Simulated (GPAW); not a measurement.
Runs of GPAW 26.7.0 on CuO. It takes space group P4_2/mmc (No. 131, tetragonal). The conventional cell has a = 3.422 Å, b = 3.422 Å, c = 4.260 Å, α = 90.00°, β = 90.00°, γ = 90.00°. Around Cu (site symmetry mmm) lie 4 O at 2.02 Å. Around O (site symmetry -4m2) lie 4 Cu at 2.02 Å and 2 O at 2.13 Å. Measurements of this composition are mostly on another form, of space group No. 15.

```tsv
task	level	potentials or basis	cell	k mesh	cutoff (eV)	maxiter	optimizer	fmax	max steps	other keys	gap on the mesh (eV)	pressure (GPa)	relaxed volume (Å³/atom)
single point	PBE	GPAW PAW data sets (gpaw-data 1.2.1), pw	as given	6 × 6 × 5	700	75	-	-	-	several, not listed	none	-2.5	-
single point	PBE	GPAW PAW data sets (gpaw-data 1.2.1), pw	as given	10 × 10 × 8	800	100	-	-	-	several, not listed	none	(a)	-
relaxation of cell and atoms	PBEsol+D4	PAW data sets generated in the run's folder for this functional, pw	relaxed	6 × 6 × 5	800	150	BFGS	0.01 eV/Å	60	-	none	0.0	10.67
relaxation of cell and atoms	revPBE+D4	the program's PAW data sets (release 1.2.1) made for this functional, pw	relaxed	6 × 6 × 5	800	150	LBFGS	0.01 eV/Å	100	-	none	-0.1	11.02
```

Alike in all rows: no spin polarisation; smearing fermi-dirac 0.05 eV.

Task: Estimate the missing entries.

Result: (a) -1.7.

Caveats: with this Cu data set, volumes or pressures lay over 1.5 % or 2 GPa off other programs in two to four cells of ten; the run has no spin polarisation; semilocal functionals often make such compounds metallic where correlation or magnetic order opens a gap, which also shifts bond lengths; the real-space grid changes only in steps as the cell moves (some runs); pairwise dispersion overbinds metals, which lowers pressure and volume (some runs); the cutoff is short for stress and forces, so pressures can be off by a GPa or more (some runs).

A gap of «none» marks a metal or a gap under the smearing width.

Wall time of the runs with 4 atoms in the input: PBE single point (2 runs), 66 s to 4.5 min each; revPBE+D4 cell relaxation, 8.6 min; PBEsol+D4 cell relaxation, 10 min. They ran on one thread of Arm Neoverse V2. The times give a sense of scale, and aren't a controlled comparison. The hosts were shared with other jobs, which can slow a run.
